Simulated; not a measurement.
# ZrS (rocksalt): exact exchange against the cheap answer (a further series), part 2 of 2

Aim: see how the gap and pressure of ZrS (rocksalt) move with the amount and range of exact exchange, and what each run costs.

DFT at several levels, plane waves, PAW. Earlier steps stand in the parts before.

**4. PBE0 form (fraction 0.4)**

input.yaml reads:

```yaml
crystal:
  lattice:
    - [0.0, 2.6250004535, 2.6250004535]
    - [2.6250004535, 0.0, 2.6250004535]
    - [2.6250004535, 2.6250004535, 0.0]
  atoms:
    - { symbol: Zr, position: [0.5, 0.5, 0.5] }
    - { symbol: S, position: [0.0, 0.0, 0.0] }
basis:
  ecutwfc: 420
  ecutrho_ratio: 4
kpoints:
  mp_grid: { grid: [6, 6, 6] }
hamiltonian:
  xc: { exchange: pbe, correlation: pbe, exx: { coeff: 0.4 } }
scf:
  occupations: { method: gaussian, width: 0.05 }
  n_extra_bands: 13
output:
  forces: true
  stress: true
  eigenvalues: true
  populations: true
  dos: { projected: true, de: 0.02 }
```

Run with:

```console
> dft run input.yaml --threads 4 --pin off --max-ram 8192MiB --backend cpu --events-out ev --progress --plain --runs-dir out
```

What it wrote:

```text
Warning: output.stress: scf.convergence.dr2_threshold = 1e-7 eV (the SCF's general default) is looser than the 2e-10 eV advised for a printed stress (1e-10 eV for each atom of the cell: 2). What an SCF threshold leaves in a stress goes as its square root, and in the free energy as the threshold itself, and one threshold admits the most on a small cell: of the crystals measured, under no hybrid functional and no lock of the moments, on runs that ended without the residual-converged pass, on stresses that held no estimate of that error, the worst erred by over 100 MPa in a component at 1e-7 eV an atom and by under 5 at 1e-10. Set scf.convergence.dr2_threshold to 2e-10 eV or tighter. The threshold is an SCF's pass mark: one that does not reach it within its budget of iterations ends unconverged, or closes short of it on a stop that the run arms, and scf.convergence.dr2_threshold's page says what that costs each kind of run
Warning: output.stress: scf.exx.energy_threshold = 1e-6 eV is looser than the 2e-8 eV advised for a stress under a hybrid functional (1e-8 eV for each atom of the cell: 2). Every SCF of the exchange loop can meet its threshold on dr2 while the loop round them stops early: no threshold on dr2 bounds what that leaves in the stress. Set scf.exx.energy_threshold to 2e-8 eV or tighter. The threshold is the loop's pass mark: a loop that does not reach it within its budget of cycles ends unconverged, and scf.exx.energy_threshold's page has the law
Warning: RAYON_NUM_THREADS=4 ignored (pool sized by the plan → 4); use --threads N
scf.n_extra_bands = 13 over 9 filled bands (N_el = 18.0): the run solves 22 bands
Engine: dft, aarch64-unknown-linux-gnu
Pseudopotentials: kind: paw
Pseudopotential: Zr, paw, valence charge 12, recommended cutoff 420 eV (normal), Zr.paw
Pseudopotential: S, paw, valence charge 6, recommended cutoff 420 eV (normal), S.paw
Functional definition: unnamed
  parameter a_1 = 0.4
  exchange = (1 - a_1)*pbe_x + a_1*exact_x
  correlation = pbe_c
Crystal: 2 atoms, lattice volume = 36.176 Å³
Basis set: ecut = 420 eV, 725 PW (Γ), exchange–correlation on 50×50×50 points (8 copies of the dense FFT grid, shifted against one another)
Bands: 22, of which v1, the nominal top of the filled ones, is band 9 counted from 1 (8 counted from 0)
Symmetry: 48 space group operations
Space group: Fm-3m (ITA 225), of the structure as read, at distance tolerance 3.3e-5 Å
k-points: 16 of 216
Non-local potential: Zr, projectors of the file, l = 0: 3, l = 1: 2, l = 2: 2, l = 3: 2
Non-local potential: S, projectors of the file, l = 0: 2, l = 1: 2, l = 2: 2
PAW form: soft (Blöchl's): semilocal exchange-correlation on the pseudo side does not see the compensation charge
PAW frozen core: Zr, regenerated for the run's functional, and the local potential with it (the file was generated under x = pbe(κ = 0.804, μ = 0.2195149727645171), c = pbe(β = 0.06672455060314922))
PAW frozen core: S, regenerated for the run's functional, and the local potential with it (the file was generated under x = pbe(κ = 0.804, μ = 0.2195149727645171), c = pbe(β = 0.06672455060314922))
PAW one-centre angular grid: Zr, 590 points (default); XC on 64 Gauss nodes
PAW one-centre angular grid: S, 110 points (default); XC on 64 Gauss nodes
Initial density: superposition of atomic densities (neutral atoms: chi_scale 0, normalization atom), corrected by the library's trained network
Initial wavefunctions: pseudopotential atomic-orbital guess
Functional: x = pbe(κ = 0.804, μ = 0.2195149727645171), c = pbe(β = 0.06672455060314922), warm-up for x = 0.6 pbe(κ = 0.804, μ = 0.2195149727645171) + 0.4 exact, c = pbe(β = 0.06672455060314922)
SCF iter   1: F=—  HF=-5088.639217 eV  |F-HF|=—  |Δ(HF+E_count)|=         —  Δρ=3.48e-3  dr2=4.85e-3  ethr=1.77e-3  ⟨swp⟩=8.6  Hψ=1699  notcnv=0
preconditioner: auto → Kerker (q_TF=auto, 2.429 Å⁻¹)  [metal: Δε(μ)=0.049 eV  Ē_g=15.257 eV  σ=0.050 eV  W_gap=0.42  n_scr=14 (ndim 8)  ℏωp=19.5 eV  f_vac=0.000  D(μ)=3.92/eV (n_scr^D=58)]
SCF iter   2: F=—  HF=-5088.637550 eV  |F-HF|=—  |Δ(HF+E_count)|=   1.67e-3  Δρ=1.88e-3  dr2=1.40e-3  ethr=2.69e-5  ⟨swp⟩=3.2  Hψ=632  notcnv=0  defer=8
iter 3 solved again at ethr=2.54e-7 eV; its pass at ethr=7.77e-6 eV (dr2=4.57e-5 eV) is discarded
SCF iter   3: F=—  HF=-5088.637314 eV  |F-HF|=—  |Δ(HF+E_count)|=   2.36e-4  Δρ=3.65e-4  dr2=4.67e-5  ethr=2.54e-7  ⟨swp⟩=3.1  Hψ=1168  notcnv=0  defer=1
SCF iter   4: F=—  HF=-5088.637313 eV  |F-HF|=—  |Δ(HF+E_count)|=   1.57e-6  Δρ=7.24e-5  dr2=1.88e-6  ethr=2.54e-7  ⟨swp⟩=2.1  Hψ=508  notcnv=0  defer=1
SCF iter   5: F=—  HF=-5088.637313 eV  |F-HF|=—  |Δ(HF+E_count)|=   5.61e-7  Δρ=2.37e-5  dr2=1.40e-7  ethr=1.05e-8  ⟨swp⟩=2.9  Hψ=535  notcnv=0  defer=1
SCF iter   6: F=—  HF=-5088.637313 eV  |F-HF|=—  |Δ(HF+E_count)|=   7.35e-8  Δρ=4.21e-6  dr2=5.70e-9  ethr=7.76e-10  ⟨swp⟩=2.9  Hψ=531  notcnv=0  defer=1
SCF iter   7: F=-5088.637313 eV  HF=-5088.637313 eV  |F-HF|=8.46e-11  |Δ(HF+E_count)|=  7.10e-10  Δρ=6.42e-7  dr2=8.57e-11  ethr=3.17e-11  ⟨swp⟩=2.9  Hψ=547  notcnv=0  defer=1
SCF 1 converged in 7 iterations: F = -5088.637313 eV  dr2 = 8.57e-11
Initial density: handed on by an earlier stage of this run
Initial wavefunctions: those handed on with the density
Functional: x = 0.6 pbe(κ = 0.804, μ = 0.2195149727645171) + 0.4 exact, c = pbe(β = 0.06672455060314922)
Frozen-core exchange: fock
iter 1 solved again at ethr=4.93e-4 eV; its pass at ethr=1.00e-1 eV (dr2=8.87e-2 eV) is discarded
SCF iter   1: F=—  HF=-5092.968008 eV  |F-HF|=—  |Δ(HF+E_count)|=         —  Δρ=1.20e-2  dr2=9.92e-2  ethr=4.93e-4  ⟨swp⟩=4.4  Hψ=1547  notcnv=0
preconditioner: auto → none  [insulator: Δε(μ)=0.162 eV  Ē_g=18.997 eV  σ=0.050 eV  W_gap=0.58  n_scr=14 (ndim 8)  ℏωp=19.4 eV  f_vac=0.000  D(μ)=2.45/eV (n_scr^D=26)]
[... 5 lines left out ...]
SCF 2 converged in 6 iterations: F = -5092.927013 eV  dr2 = 4.30e-8
hybrid outer 1: dexx = +2.023e-2 eV, tail = 9.10e-3 eV
Frozen-core exchange: fock
[... 1 line left out ...]
preconditioner: auto → none  [insulator: Δε(μ)=0.387 eV  Ē_g=18.927 eV  σ=0.050 eV  W_gap=0.58  n_scr=14 (ndim 8)  ℏωp=19.4 eV  f_vac=0.000  D(μ)=2.45/eV (n_scr^D=26)]
SCF iter   2: F=—  HF=-5092.950105 eV  |F-HF|=—  |Δ(HF+E_count)|=   7.56e-4  Δρ=2.82e-4  dr2=1.76e-4  ethr=9.64e-6  ⟨swp⟩=2.2  Hψ=517  notcnv=0
SCF iter   3: F=—  HF=-5092.950102 eV  |F-HF|=—  |Δ(HF+E_count)|=   3.46e-6  Δρ=3.61e-5  dr2=1.60e-4  ethr=7.64e-8  ⟨swp⟩=3.2  Hψ=740  notcnv=0
SCF iter   4: F=-5092.950749 eV  HF=-5092.950792 eV  |F-HF|=4.29e-5  |Δ(HF+E_count)|=   6.90e-4  Δρ=3.16e-4  dr2=6.38e-5  ethr=1.95e-9  ⟨swp⟩=5.2  Hψ=1175  notcnv=0
SCF 3 stopped early in 4 iterations: F = -5092.950749 eV  dr2 = 6.38e-5
hybrid outer 2: dexx = +8.487e-4 eV, tail = 1.85e-4 eV, Δε = 1.09e-1 eV (about 1.65e-2 eV left of the loop's levels)
Frozen-core exchange: fock
SCF iter   1: F=—  HF=-5092.950480 eV  |F-HF|=—  |Δ(HF+E_count)|=         —  Δρ=4.53e-5  dr2=1.69e-5  ethr=3.61e-6  ⟨swp⟩=3.8  Hψ=738  notcnv=0
preconditioner: auto → none  [insulator: Δε(μ)=0.384 eV  Ē_g=18.914 eV  σ=0.050 eV  W_gap=0.58  n_scr=14 (ndim 8)  ℏωp=19.4 eV  f_vac=0.000  D(μ)=2.45/eV (n_scr^D=26)]
SCF iter   2: F=—  HF=-5092.950480 eV  |F-HF|=—  |Δ(HF+E_count)|=   2.56e-7  Δρ=1.71e-5  dr2=1.63e-5  ethr=4.27e-9  ⟨swp⟩=3.0  Hψ=587  notcnv=0
SCF iter   3: F=—  HF=-5092.950784 eV  |F-HF|=—  |Δ(HF+E_count)|=   3.04e-4  Δρ=6.22e-5  dr2=2.70e-6  ethr=3.00e-10  ⟨swp⟩=4.5  Hψ=901  notcnv=0  defer=2
SCF iter   4: F=—  HF=-5092.950783 eV  |F-HF|=—  |Δ(HF+E_count)|=   8.99e-7  Δρ=4.93e-6  dr2=2.07e-7  ethr=3.00e-10  ⟨swp⟩=3.8  Hψ=705  notcnv=0
SCF iter   5: F=—  HF=-5092.950783 eV  |F-HF|=—  |Δ(HF+E_count)|=   1.97e-9  Δρ=1.02e-6  dr2=2.01e-7  ethr=2.46e-11  ⟨swp⟩=3.0  Hψ=876  notcnv=0
SCF iter   6: F=—  HF=-5092.950784 eV  |F-HF|=—  |Δ(HF+E_count)|=   1.13e-6  Δρ=1.13e-5  dr2=7.66e-8  ethr=1.30e-12  ⟨swp⟩=5.0  Hψ=900  notcnv=0  defer=2
SCF iter   7: F=-5092.950784 eV  HF=-5092.950784 eV  |F-HF|=3.73e-10  |Δ(HF+E_count)|=   2.37e-8  Δρ=9.33e-7  dr2=9.80e-9  ethr=1.30e-12  ⟨swp⟩=4.1  Hψ=737  notcnv=0
SCF 4 converged in 7 iterations: F = -5092.950784 eV  dr2 = 9.80e-9
  Residual-converged pass: ⟨swp⟩=2.0  Hψ=441  notcnv=0  max |occ|·‖R‖ = 2.4e-6 eV (tolerance 2.4e-6 eV)  dr2=9.80e-9  dr2_onsite=9.43e-12  max |Δocc| = 1.3e-33
hybrid outer 3: dexx = +1.623e-6 eV, tail = 2.35e-8 eV, Δε = 1.24e-2 eV (about 4.26e-4 eV left of the loop's levels)
hybrid SCF converged: 3 outer / 17 inner (+7 warm-up), last move |dexx| = 1.62e-6 eV, tail = 2.35e-8 eV
Stability not checked: this state was not tested for a lower state beside it, because the functional holds exact exchange (a hybrid, or Hartree-Fock), whose exchange loop this test does not read (fock_operator; see scf.lower_state_search)
Free energy (F): -5092.950784 eV
Frozen-core exchange: fock
Harris-Foulkes:  -5092.950784 eV  (|F-HF|=3.73e-10)
Internal energy: -5092.947719 eV  (E = F + TS)
E sigma→0 (E₀):  -5092.949252 eV
Entropy (-TS):   -0.003066 eV (-1.533 meV/atom)
Fermi energy:    14.970665 eV
--- Per-component energies (eV) ---
  E_band       = -132.665183
  E_kinetic    = 441.974192
  E_local      = -689.585994  (includes V_loc(G=0)·N_el)
  E_nonlocal   = 105.360779
  E_hartree    = 215.189229
  E_xc         = -165.557913
  E_vxc        = -178.975125  (∫ρ·V_xc dr)
  E_exx        = -80.172430  (= α·E_x^exact, valence–valence)
  E_paw        = -3572.428283  (= ΣΔE_a)
  E_vpaw       = -81.473022  (= ΣTr[D̂ρ^β])
  E_aug_tail   = 0.000025  (compensation charges beyond the density's cutoff)
  E_ewald      = -1346.979234
  E_core_change = -0.748091  (= ΣΔE_core)
  E_smearing   = -0.003066  (= −TS)
  E_closure    = 0.000000  (closes the sum)
  Σ components = -5092.950784   (vs F -5092.950784, Δ=0.00e0)
--- Forces (eV/Å), atoms counted from 1 ---
  atom   1  Zr     0.00000000     0.00000000     0.00000000
  atom   2  S     -0.00000000     0.00000000     0.00000000
  max |Σ_I F_I| component: 3.01e-29 eV/Å
--- Stress (GPa, compression-positive) ---
       -6.466707      -0.000000      -0.000000
       -0.000000      -6.466707      -0.000000
        0.000000       0.000000      -6.466707
  P = ⅓ Tr σ = -6.4667 GPa (-64.667 kbar)
--- Band table (eV; the first three rows and the last of 16) ---
  k-point 0: bands = ["-42.0698", "-17.7821", "-17.7821", "-17.7821", "-4.9784", "9.5308", "9.5308", "9.5308", "12.6219", "12.6219", "12.6219", "14.2365", "14.2365", "17.8285", "22.9607", "29.1558", "29.1558", "29.1558", "33.2733", "33.2733", "33.2733", "33.9434"]
  k-point 1: bands = ["-42.0614", "-17.9038", "-17.7922", "-17.7922", "-4.5779", "7.6529", "8.4088", "8.4088", "13.3400", "13.4908", "13.4908", "16.5669", "16.5669", "19.3051", "24.1339", "27.3077", "27.6125", "27.6125", "31.1733", "31.1733", "34.2924", "36.1206"]
  k-point 2: bands = ["-42.0438", "-18.1364", "-17.8073", "-17.8073", "-3.6722", "5.2002", "7.1519", "7.1519", "14.6031", "15.9257", "15.9257", "19.7959", "19.7959", "20.1075", "24.3583", "24.3583", "24.8766", "28.9649", "28.9649", "29.2729", "34.6616", "35.9498"]
  k-point 15: bands = ["-42.0226", "-18.0949", "-17.9826", "-17.9359", "-3.6918", "6.3038", "6.8625", "7.0486", "12.5177", "17.0715", "17.6283", "18.5766", "18.8798", "21.9272", "24.1338", "25.7180", "27.3149", "28.3938", "28.8501", "29.8465", "33.2853", "34.9519"]
--- Löwdin populations: 2 sites ---
  site symbol       q [e]
     0     Zr     11.5840
     1      S      6.2370
  spilling = 0.009946 (of n_electrons = 18.000000)
```

Run time: 11 s. Hardware: 4 threads of Arm Neoverse V1, shared host; peak memory 1.1 GiB.

In short: volume 18.088 Å³/atom, pressure -6.47 GPa, metallic.

States per cell in windows of 1 eV (zero at the Fermi level), total and by projection:

```csv
from,to,total,Zr 4d,S 3p
-7,-6,0.51,0.09,0.41
-6,-5,0.02,0.00,0.02
-5,-4,0.05,0.05,0.00
-4,-3,0.22,0.18,0.02
-3,-2,0.41,0.34,0.04
-2,-1,0.61,0.50,0.06
-1,0,0.75,0.59,0.07
0,1,0.59,0.48,0.04
1,2,1.42,1.20,0.08
2,3,2.07,1.70,0.17
3,4,2.03,1.46,0.17
4,5,1.77,0.82,0.19
5,6,0.45,0.09,0.06
```

Below -7 eV the file holds 5.3 more states, down to its end at -10 eV.

The projection uses the shells of the potentials' files: it has no valence p orbitals on Zr, so such weight is missing from the shares.

**5. The sweep**

What follows sums up all 2 parts.

| level | exact exchange | gap on the mesh (eV) | change of gap (eV) | pressure (GPa) | wall time | CPU time |
| --- | --- | --- | --- | --- | --- | --- |
| PBE (earlier series) | 0.00 | metal | 0 | -1.3 | 0.5 s | 1.4 s |
| PBE0 + D4 | 0.25 | metal | 0 | -7.4 | 11 s | 38 s |
| PBE0 | 0.25 | metal | 0 | -4.6 | 11 s | 38 s |
| PBE0 form (fraction 0.4) | 0.40 | metal | 0 | -6.5 | 11 s | 39 s |

Changes count from PBE. Times are on 4 threads of Arm Neoverse V1, shared host; the hybrid runs also made densities of states.

Every hybrid shown leaves the cell metallic on this mesh. The pressure spans -7.4 to -1.3 GPa, negative where a level wants a smaller cell on this coarse mesh, whose own error is in all of them. Levels with a dispersion term owe part of their pull to it. «metal» means no gap on the mesh; bands that overlap can still move apart without opening one. The median run with exact exchange took 28 times the CPU time of the cheap one. Gaps are over this coarse mesh alone, and total energies of different levels can't be compared. The program warned that the SCF threshold is loose for the stress of this hybrid run. For a metal under a hybrid functional this mesh is coarse.
